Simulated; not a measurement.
# Ta3Se6 sheet: single point

The task, for Ta3Se6 sheet: 2 runs in a chain (single point).

Method: DFT LDA, scalar-relativistic, plane waves, PAW, and further levels as typed in the inputs.

## 1. The starting structure

The structure is hexagonal, space group P-6m2 (No. 187). Conventional cell: a = 3.436 Å, b = 3.436 Å, c = 34.050 Å, α = 90.00°, β = 90.00°, γ = 120.00°. Around Se (site symmetry 3m) lie 3 Ta at 2.60 Å. Ta (site symmetry 3m) is surrounded by 6 Se at 2.60 Å. Ta (site symmetry -6m2) has 6 Se at 2.60 Å as nearest neighbours.

Coordinates:

```
Se Ta
1.0
     3.43600    0.00000    0.00000
    -1.71800    2.97566    0.00000
     0.00000    0.00000   34.05000
Se Ta
6 3
Direct
  0.33333 0.66667 0.26432
  0.33333 0.66667 0.36270
  0.66667 0.33333 0.45081
  0.66667 0.33333 0.54919
  0.33333 0.66667 0.63730
  0.33333 0.66667 0.73568
  0.00000 0.00000 0.31351
  0.00000 0.00000 0.50000
  0.00000 0.00000 0.68649
```

## 2. Single point: Ta3Se6 sheet, no spin

The input, input.yaml:

```yaml
crystal:
  lattice:
    - [3.436, 0.0, 0.0]
    - [-1.718, 2.9756632874, 0.0]
    - [0.0, 0.0, 34.05]
  atoms:
    - { symbol: Se, position: [0.3333333333, 0.6666666667, 0.2643171806] }
    - { symbol: Ta, position: [0.0, 0.0, 0.3135095448] }
    - { symbol: Se, position: [0.3333333333, 0.6666666667, 0.362701909] }
    - { symbol: Se, position: [0.6666666667, 0.3333333333, 0.4508076358] }
    - { symbol: Ta, position: [0.0, 0.0, 0.5] }
    - { symbol: Se, position: [0.6666666667, 0.3333333333, 0.5491923642] }
    - { symbol: Se, position: [0.3333333333, 0.6666666667, 0.637298091] }
    - { symbol: Ta, position: [0.0, 0.0, 0.6864904552] }
    - { symbol: Se, position: [0.3333333333, 0.6666666667, 0.7356828194] }
  periodic: [true, true, false]
scf:
  occupations: { method: gaussian, width: 0.02 }
  n_extra_bands: 12
output:
  eigenvalues: true
  write_density: true
  write_potential: true
  elf: true
  volumetric_format: npy
kpoints:
  mp_grid: { grid: [14, 14, 1] }
hamiltonian:
  xc: lda
```

Started as:

```
dft run input.yaml --threads 8 --pin off --max-ram 24576MiB --backend cpu --events-out ev --progress --plain --runs-dir out
```

Log:

```text
Warning: crystal.periodic: the lattice vector that does not repeat stood 0.000° off the slab's normal, 34.050 Å along it as the deck builds it. The run solves the slab on a vector along the normal, 55.900 Å long, with every atom where it was (on the deck's vector they left 18.00 Å outside them, and the widest stretch free of ions among them is 3.00 Å). A fractional position that the run reports is one of the run's cell, which starts as this one, and not of the deck's: it goes into a deck with that cell's vectors. The slab on that cell runs as it stands in a deck that lists each atom with its symbol and moment, types crystal.periodic and leaves out crystal.checkpoint, crystal.saddle_side, crystal.structure_sha256, crystal.space_group, crystal.setting, crystal.reduce_to_primitive, crystal.supercell, crystal.defects and each atom's wyckoff. Where those keys changed the vectors of the plane, lay the indices of each lattice_plane and lattice_line anew on these rows. Along the normal they count this vector already. An outside_sphere can name other atoms there (type this run's as sites). In the order of the run's atom list the slab is: crystal.lattice: [[3.436, 0.0, 0.0], [-1.718, 2.9756632874, 0.0], [0.0, -0.0, 55.900000002279995]]; position: [0.3333333332999999, 0.6666666667, 0.16100178889200206]; position: [0.0, 0.0, 0.19096601073353484]; position: [0.3333333332999999, 0.6666666667, 0.2209302325750676]; position: [0.6666666666999999, 0.3333333333, 0.2745974954984601]; position: [0.0, 0.0, 0.3045617173399928]; position: [0.6666666666999999, 0.3333333333, 0.33452593918152557]; position: [0.3333333332999999, 0.6666666667, 0.3881932021049181]; position: [0.0, 0.0, 0.4181574239464508]; position: [0.3333333332999999, 0.6666666667, 0.4481216457879836];
Warning: RAYON_NUM_THREADS=8 ignored (pool sized by the plan → 8); use --threads N
crystal.periodic: the lattice vector that does not repeat stood 0.000° off the slab's normal, 34.050 Å along it as the deck builds it. The run solves the slab on a vector along the normal, 55.900 Å long, with every atom where it was (on the deck's vector they left 18.00 Å outside them, and the widest stretch free of ions among them is 3.00 Å). A fractional position that the run reports is one of the run's cell, which starts as this one, and not of the deck's: it goes into a deck with that cell's vectors. The slab on that cell runs as it stands in a deck that lists each atom with its symbol and moment, types crystal.periodic and leaves out crystal.checkpoint, crystal.saddle_side, crystal.structure_sha256, crystal.space_group, crystal.setting, crystal.reduce_to_primitive, crystal.supercell, crystal.defects and each atom's wyckoff. Where those keys changed the vectors of the plane, lay the indices of each lattice_plane and lattice_line anew on these rows. Along the normal they count this vector already. An outside_sphere can name other atoms there (type this run's as sites). In the order of the run's atom list the slab is: crystal.lattice: [[3.436, 0.0, 0.0], [-1.718, 2.9756632874, 0.0], [0.0, -0.0, 55.900000002279995]]; position: [0.3333333332999999, 0.6666666667, 0.16100178889200206]; position: [0.0, 0.0, 0.19096601073353484]; position: [0.3333333332999999, 0.6666666667, 0.2209302325750676]; position: [0.6666666666999999, 0.3333333333, 0.2745974954984601]; position: [0.0, 0.0, 0.3045617173399928]; position: [0.6666666666999999, 0.3333333333, 0.33452593918152557]; position: [0.3333333332999999, 0.6666666667, 0.3881932021049181]; position: [0.0, 0.0, 0.4181574239464508]; position: [0.3333333332999999, 0.6666666667, 0.4481216457879836];
scf.n_extra_bands = 12 over 68 filled bands (N_el = 135.0): the run solves 80 bands
Engine: dft, x86_64-unknown-linux-gnu
Pseudopotentials: kind: paw
Pseudopotential: Se, paw, valence charge 16, recommended cutoff 420 eV (normal), Se.paw
Pseudopotential: Ta, paw, valence charge 13, recommended cutoff 420 eV (normal), Ta.paw
Functional definition: SPW92
  exchange = slater_x
  correlation = pw_c
Crystal: 9 atoms, lattice volume = 571.543 Å³
Basis set: ecut = 420 eV, 11131 PW (Γ)
Bands: 80, of which v1, the nominal top of the filled ones, is band 68 counted from 1 (67 counted from 0)
Symmetry: 12 space group operations
Space group: P-6m2 (ITA 187), of the structure as read, at distance tolerance 8.3e-5 Å
k-points: 24 of 196 (time reversal used)
Non-local potential: Se, projectors of the file, l = 0: 2, l = 1: 2, l = 2: 3, l = 3: 1
Non-local potential: Ta, projectors of the file, l = 0: 3, l = 1: 2, l = 2: 2, l = 3: 1
PAW form: soft (Blöchl's): semilocal exchange-correlation on the pseudo side does not see the compensation charge
PAW frozen core: Se, regenerated for the run's functional, and the local potential with it (the file was generated under x = pbe(κ = 0.804, μ = 0.2195149727645171), c = pbe(β = 0.06672455060314922))
PAW frozen core: Ta, regenerated for the run's functional, and the local potential with it (the file was generated under x = pbe(κ = 0.804, μ = 0.2195149727645171), c = pbe(β = 0.06672455060314922))
PAW one-centre angular grid: Se, 590 points (default); XC on 64 Gauss nodes
PAW one-centre angular grid: Ta, 590 points (default); XC on 64 Gauss nodes
Initial density: superposition of atomic densities (neutral atoms: chi_scale 0, normalization atom), corrected by the library's trained network
Initial wavefunctions: pseudopotential atomic-orbital guess
Functional: x = slater, c = lda
SCF iter   1: F=—  HF=-61354.695674 eV  |F-HF|=—  |Δ(HF+E_count)|=         —  Δρ=3.53e-3  dr2=5.13e-1  ethr=1.77e-3  ⟨swp⟩=10.9  Hψ=9576  notcnv=0  defer=6
preconditioner: auto → LDOS  [metal: Δε(μ)=0.005 eV  Ē_g=8.167 eV  σ=0.020 eV  W_gap=0.15  n_scr=80 (ndim 8)  ℏωp=11.1 eV  f_vac=0.653  D(μ)=11.95/eV (n_scr^D=34)  β→1.0]
SCF iter   2: F=—  HF=-61354.692475 eV  |F-HF|=—  |Δ(HF+E_count)|=   3.20e-3  Δρ=9.39e-4  dr2=2.10e-2  ethr=3.80e-4  ⟨swp⟩=2.8  Hψ=2844  notcnv=0  defer=129
SCF iter   3: F=—  HF=-61354.692365 eV  |F-HF|=—  |Δ(HF+E_count)|=   1.11e-4  Δρ=4.74e-4  dr2=3.16e-3  ethr=1.56e-5  ⟨swp⟩=3.1  Hψ=3764  notcnv=0  defer=129
SCF iter   4: F=—  HF=-61354.692232 eV  |F-HF|=—  |Δ(HF+E_count)|=   1.33e-4  Δρ=2.05e-4  dr2=7.21e-4  ethr=2.34e-6  ⟨swp⟩=3.2  Hψ=3282  notcnv=0  defer=129
SCF iter   5: F=—  HF=-61354.692234 eV  |F-HF|=—  |Δ(HF+E_count)|=   1.85e-6  Δρ=7.99e-5  dr2=7.01e-5  ethr=5.34e-7  ⟨swp⟩=3.1  Hψ=2851  notcnv=0  defer=129
SCF iter   6: F=—  HF=-61354.691943 eV  |F-HF|=—  |Δ(HF+E_count)|=   2.91e-4  Δρ=2.80e-5  dr2=5.59e-6  ethr=5.19e-8  ⟨swp⟩=3.6  Hψ=3505  notcnv=0  defer=129
SCF iter   7: F=—  HF=-61354.691946 eV  |F-HF|=—  |Δ(HF+E_count)|=   3.56e-6  Δρ=9.39e-6  dr2=6.97e-7  ethr=4.14e-9  ⟨swp⟩=3.3  Hψ=3500  notcnv=0  defer=129
SCF iter   8: F=-61354.691947 eV  HF=-61354.691947 eV  |F-HF|=5.65e-8  |Δ(HF+E_count)|=   4.48e-7  Δρ=3.25e-6  dr2=7.16e-8  ethr=7.41e-11  ⟨swp⟩=14.9  Hψ=8434  notcnv=0
SCF 1 converged in 8 iterations: F = -61354.691947 eV  dr2 = 7.16e-8
WARN: The output density's exchange-correlation potential varies sharply where the density is thin. Do not read a vacuum level from v_tot or v_xc, or from such a field of the output density. On a cell that repeats whose density bears no net charge and no dipole along the vacuum's axis use v_es (v_loc + v_h of the components); under efield.dipole_correction with no amplitude use v_es + v_field, which holds any external_charges[].barrier, or the levels of the report's work_function block, which leave it out; under a non-zero efield.amplitude the vacuum is tilted and has no level; on a cell that repeats and bears such a dipole with no correction it is tilted too, and efield.dipole_correction with no amplitude gives each side of its ramp a level where efield: is served; in a cell that repeats whose density bears a net charge (total_charge, or a fill off its count) it is curved and has none; of a slab under crystal.periodic whose density bears no net charge use v_es, which has a level on each side, short of where the two are joined; of another it falls or rises all the way out and has none; of a slab beside external_charges read slab_vacuum_level instead, which it has where they leave it neutral. The grid or the basis barely resolves most such structure, and the values can differ between equally converged runs; as a rule a tighter scf.convergence.dr2_threshold does not remove it. Where the density itself ripples (under the LDA too) a higher basis.ecutwfc lessens it. The files hold the spikes' plane waves up to the density's cutoff. Files: v_tot_of_output_density and the like, and their columns of v_z.tsv (output.write_potential); v_xc_of_output_density and the like, and their columns of v_comp_z.tsv (output.write_potential_components). Measured: with its Gaussian average of σ = 0.25 Å subtracted twice, the exchange-correlation potential is over 0.1 eV at 91 of the grid points where the equally averaged density (valence and model cores) is under 1e-3 e/Å³, and 0.240 eV at the most among them, at an averaged density of 1.4e-5 e/Å³. The input density's (outcome.potential() and, of a run that writes arrays, v_tot and v_xc) is over 0.1 eV, so measured, at 85 points of its own thin density, 0.240 eV at the most. See output.write_potential in the manual, Limitations
SCF converged after 8 iterations
Free energy (F): -61354.691947 eV
Harris-Foulkes:  -61354.691947 eV  (|F-HF|=5.65e-8)
Internal energy: -61354.689111 eV  (E = F + TS)
E sigma→0 (E₀):  -61354.690529 eV
Entropy (-TS):   -0.002836 eV (-0.315 meV/atom)
Fermi energy:    -5.700025 eV
--- Per-component energies (eV) ---
  E_band       = -4893.645253
  E_kinetic    = 1815.751081
  E_local      = -1267150.842648  (includes V_loc(G=0)·N_el)
  E_nonlocal   = -3474.961478
  E_hartree    = 632097.764010
  E_xc         = -1274.094653
  E_vxc        = -1205.842215  (∫ρ·V_xc dr)
  E_paw        = -35408.205519  (= ΣΔE_a)
  E_vpaw       = 926.606683  (= ΣTr[D̂ρ^β])
  E_aug_tail   = -0.003043  (compensation charges beyond the density's cutoff)
  E_ewald      = 612025.822257
  E_core_change = 14.080882  (= ΣΔE_core)
  E_smearing   = -0.002836  (= −TS)
  E_closure    = -0.000000  (closes the sum)
  Σ components = -61354.691947   (vs F -61354.691947, Δ=0.00e0)
--- Band table (eV; the first three rows and the last of 24) ---
  k-point 0: bands = ["-73.6763", "-73.6675", "-73.6675", "-53.0369", "-53.0369", "-53.0365", "-53.0365", "-53.0290", "-53.0290", "-53.0290", "-53.0290", "-53.0222", "-53.0222", "-53.0214", "-53.0214", "-53.0156", "-53.0151", "-53.0151", "-53.0151", "-53.0151", "-53.0136", "-53.0085", "-53.0085", "-52.9297", "-52.9297", "-52.9297", "-52.9297", "-52.9052", "-52.9052", "-52.9052", "-52.9052", "-52.8941", "-52.8941", "-40.1742", "-40.1650", "-40.1650", "-40.1001", "-40.1001", "-40.0889", "-40.0889", "-40.0889", "-40.0889", "-19.9559", "-19.8155", "-19.7050", "-18.8067", "-18.5905", "-18.4478", "-11.7108", "-11.2535", "-10.7706", "-8.1330", "-7.6292", "-7.6292", "-7.5879", "-7.5879", "-7.5796", "-7.5796", "-7.2810", "-6.5517", "-6.5517", "-6.5058", "-6.5058", "-6.5001", "-6.5001", "-6.3246", "-5.2819", "-4.7636", "-4.4863", "-2.5885", "-2.5885", "-2.5288", "-2.5288", "-2.3819", "-2.3819", "-2.3605", "-2.3605", "-2.3086", "-2.3086", "-2.3081"]
  k-point 1: bands = ["-73.6759", "-73.6671", "-73.6671", "-53.0369", "-53.0368", "-53.0365", "-53.0364", "-53.0290", "-53.0290", "-53.0288", "-53.0288", "-53.0222", "-53.0222", "-53.0214", "-53.0214", "-53.0155", "-53.0151", "-53.0151", "-53.0151", "-53.0151", "-53.0135", "-53.0084", "-53.0084", "-52.9297", "-52.9297", "-52.9296", "-52.9296", "-52.9052", "-52.9052", "-52.9052", "-52.9052", "-52.8941", "-52.8941", "-40.1720", "-40.1627", "-40.1627", "-40.1111", "-40.1027", "-40.0998", "-40.0998", "-40.0914", "-40.0914", "-19.8905", "-19.7508", "-19.6405", "-18.7740", "-18.5615", "-18.4226", "-11.6227", "-11.1684", "-10.6859", "-8.2124", "-7.8844", "-7.8348", "-7.8271", "-7.5728", "-7.5288", "-7.5180", "-7.4309", "-6.8927", "-6.6834", "-6.6300", "-6.6172", "-6.5857", "-6.5113", "-6.1634", "-5.2995", "-4.8623", "-4.6381", "-2.6640", "-2.6389", "-2.5684", "-2.5576", "-2.5558", "-2.5069", "-2.4790", "-2.4381", "-2.3722", "-2.3386", "-2.2614"]
  k-point 2: bands = ["-73.6747", "-73.6659", "-73.6659", "-53.0368", "-53.0366", "-53.0364", "-53.0361", "-53.0289", "-53.0289", "-53.0285", "-53.0285", "-53.0222", "-53.0222", "-53.0216", "-53.0214", "-53.0154", "-53.0152", "-53.0152", "-53.0151", "-53.0151", "-53.0133", "-53.0082", "-53.0082", "-52.9297", "-52.9297", "-52.9292", "-52.9292", "-52.9053", "-52.9053", "-52.9053", "-52.9053", "-52.8939", "-52.8939", "-40.1656", "-40.1563", "-40.1563", "-40.1418", "-40.1304", "-40.1304", "-40.1097", "-40.0984", "-40.0984", "-19.7012", "-19.5639", "-19.4544", "-18.6794", "-18.4781", "-18.3502", "-11.3710", "-10.9273", "-10.4473", "-8.5080", "-8.4971", "-8.4270", "-8.3810", "-7.8107", "-7.4565", "-7.4182", "-7.3665", "-7.3452", "-6.9991", "-6.9351", "-6.9137", "-6.8474", "-6.6145", "-6.1531", "-5.4083", "-5.1468", "-5.0287", "-3.1211", "-2.9334", "-2.7529", "-2.7249", "-2.7241", "-2.6029", "-2.5023", "-2.3983", "-2.3676", "-2.0606", "-1.9329"]
  k-point 23: bands = ["-73.6666", "-73.6578", "-73.6578", "-53.0360", "-53.0354", "-53.0350", "-53.0349", "-53.0279", "-53.0279", "-53.0274", "-53.0274", "-53.0230", "-53.0222", "-53.0220", "-53.0219", "-53.0158", "-53.0158", "-53.0154", "-53.0153", "-53.0143", "-53.0121", "-53.0071", "-53.0071", "-52.9285", "-52.9285", "-52.9279", "-52.9279", "-52.9060", "-52.9060", "-52.9056", "-52.9056", "-52.8928", "-52.8928", "-40.2716", "-40.2601", "-40.2601", "-40.2286", "-40.2171", "-40.2171", "-40.1225", "-40.1134", "-40.1134", "-18.0395", "-17.9931", "-17.9854", "-17.8667", "-17.7940", "-17.7927", "-10.5431", "-10.4314", "-10.3990", "-10.3744", "-10.3090", "-10.3086", "-9.5559", "-9.4076", "-9.3782", "-8.9726", "-8.9435", "-8.7971", "-8.6898", "-8.4293", "-8.2352", "-7.5650", "-7.4125", "-7.3682", "-5.1118", "-5.0662", "-5.0610", "-3.4507", "-3.4262", "-3.4201", "-2.2160", "-2.2129", "-1.9857", "-1.6532", "-1.3411", "-1.3403", "-0.5964", "-0.5104"]
```

It took 16 s on 8 threads of Intel Xeon Platinum 8488C (Sapphire Rapids), shared host; peak memory 2.5 GiB.

Density in a lattice plane of the grid's cell (edges 3.44 and 55.90 Å, at 0.667 of the third edge), which holds Se.

Values in e/Å³, 12 rows by 6 columns:
```
 0.00  0.00  0.00  0.00  0.00  0.00
 0.00  0.00  0.00  0.00  0.00  0.00
 0.00  0.00  0.00  0.00  0.00  0.00
 0.00  0.00  0.00  0.00  0.00  0.00
 0.00  0.00  0.00  0.00  0.00  0.00
 0.00  0.00  0.01  0.00  0.00  0.00
 0.32  0.22  0.21  0.22  0.32  0.56
 0.36  0.12  0.06  0.12  0.36  0.59
 0.05  0.06  0.07  0.06  0.05  0.06
 0.36  2.22 19.44  2.23  0.36  0.16
 0.00  0.00  0.00  0.00  0.00  0.00
 0.00  0.00  0.00  0.00  0.00  0.00
```
Columns run along the first of these edges and rows up along the second, over one cell in 6 and 12 even steps from the bottom left corner. Atoms in the plane (fractional): Se at (0.33, 0.16), Se at (0.33, 0.22), Se at (0.33, 0.39), Se at (0.33, 0.45).

ELF in the same plane.

Ten even steps from '0' (0.00) to '9' (0.85):
```
000000
000000
000000
000000
000000
000000
000000
000000
000000
000000
781871
687861
500057
123212
012101
265621
799970
000000
000000
000000
```
Columns run along the first of these edges and rows up along the second, over one cell in 6 and 20 even steps from the bottom left corner. Atoms in the plane (fractional): Se at (0.33, 0.16), Se at (0.33, 0.22), Se at (0.33, 0.39), Se at (0.33, 0.45).

Both are smooth fields of the valence electrons: close to the nuclei they are not physical.

Maxima of ELF outside the ion cores: 0.89 beside Se, off the lines to its neighbours, 0.9 Å from Se; 0.80 on the Se–Ta line, 0.9 Å from Se.

## 3. Single point: HSE06, mesh 6×6×1

input.yaml, as its differences from that of step 2:

```diff
@@ -21,9 +21,5 @@
   eigenvalues: true
-  write_density: true
-  write_potential: true
-  elf: true
-  volumetric_format: npy
 kpoints:
-  mp_grid: { grid: [14, 14, 1] }
+  mp_grid: { grid: [6, 6, 1] }
 hamiltonian:
-  xc: lda
+  xc: hse06
```

Started as:

```
dft run input.yaml --threads 8 --pin off --max-ram 24576MiB --backend cpu --events-out ev --progress --plain --runs-dir out
```

Log, shortened:

```text
Warning: crystal.periodic: the lattice vector that does not repeat stood 0.000° off the slab's normal, 34.050 Å along it as the deck builds it. The run solves the slab on a vector along the normal, 55.900 Å long, with every atom where it was (on the deck's vector they left 18.00 Å outside [...]
Warning: RAYON_NUM_THREADS=8 ignored (pool sized by the plan → 8); use --threads N
[...]
scf.n_extra_bands = 12 over 68 filled bands (N_el = 135.0): the run solves 80 bands
[...]
[... 3 set-up lines as earlier in the session ...]
Functional definition: HSE06
[...]
Crystal: 9 atoms, lattice volume = 571.543 Å³
Basis set: ecut = 420 eV, 11131 PW (Γ)
Bands: 80, of which v1, the nominal top of the filled ones, is band 68 counted from 1 (67 counted from 0)
[... 2 set-up lines as earlier in the session ...]
[...]
Frozen-core exchange: fock
[...]
SCF 2 stopped early in 14 iterations: F = -62629.481509 eV  dr2 = 4.82e-6
hybrid outer 1: dexx = +3.276e-2 eV, tail = 3.25e-4 eV
[...]
Frozen-core exchange: fock
[...]
SCF iter   7: F=-62629.482254 eV  HF=-62629.482254 eV  |F-HF|=1.41e-9  |Δ(HF+E_count)|=   5.93e-9  Δρ=4.95e-7  dr2=1.41e-8  ethr=7.10e-11  ⟨swp⟩=2.6  Hψ=1104  notcnv=0
[...]
hybrid outer 2: dexx = +2.395e-6 eV, tail = 1.15e-7 eV, Δε = 3.01e-3 eV (about 1.20e-4 eV left of the loop's levels)
hybrid SCF converged: 2 outer / 21 inner (+19 warm-up), last move |dexx| = 2.39e-6 eV, tail = 1.15e-7 eV
Stability not checked: this state was not tested for a lower state beside it, because the functional holds exact exchange (a hybrid, or Hartree-Fock), whose exchange loop this test does not read (fock_operator; see scf.lower_state_search)
Free energy (F): -62629.482254 eV
Frozen-core exchange: fock
[...]
E sigma→0 (E₀):  -62629.480756 eV
Entropy (-TS):   -0.002996 eV (-0.333 meV/atom)
Fermi energy:    -5.537346 eV
[...]
--- Band table (eV; the first three rows and the last of 7) ---
[...]
  the weakly bound empty levels are not read free of the cell's end (exact_exchange)
```

Run time: 80 s. Hardware: 8 threads of Intel Xeon Platinum 8488C (Sapphire Rapids), shared host; peak memory 11 GiB.

## 4. The runs side by side

```
step  level   k mesh  energy (eV)  gap on the mesh (eV)  time
   2    LDA  14×14×1   -61354.691                  0.00  16 s
   3  HSE06    6×6×1   -62629.481                  0.00  80 s
```

Totals of different systems or levels have different zeros; only balanced differences at one level mean anything.

The runs treat Ta without spin-orbit coupling. The final runs have no spin polarisation, so no magnetic state was tried and one may lie lower.
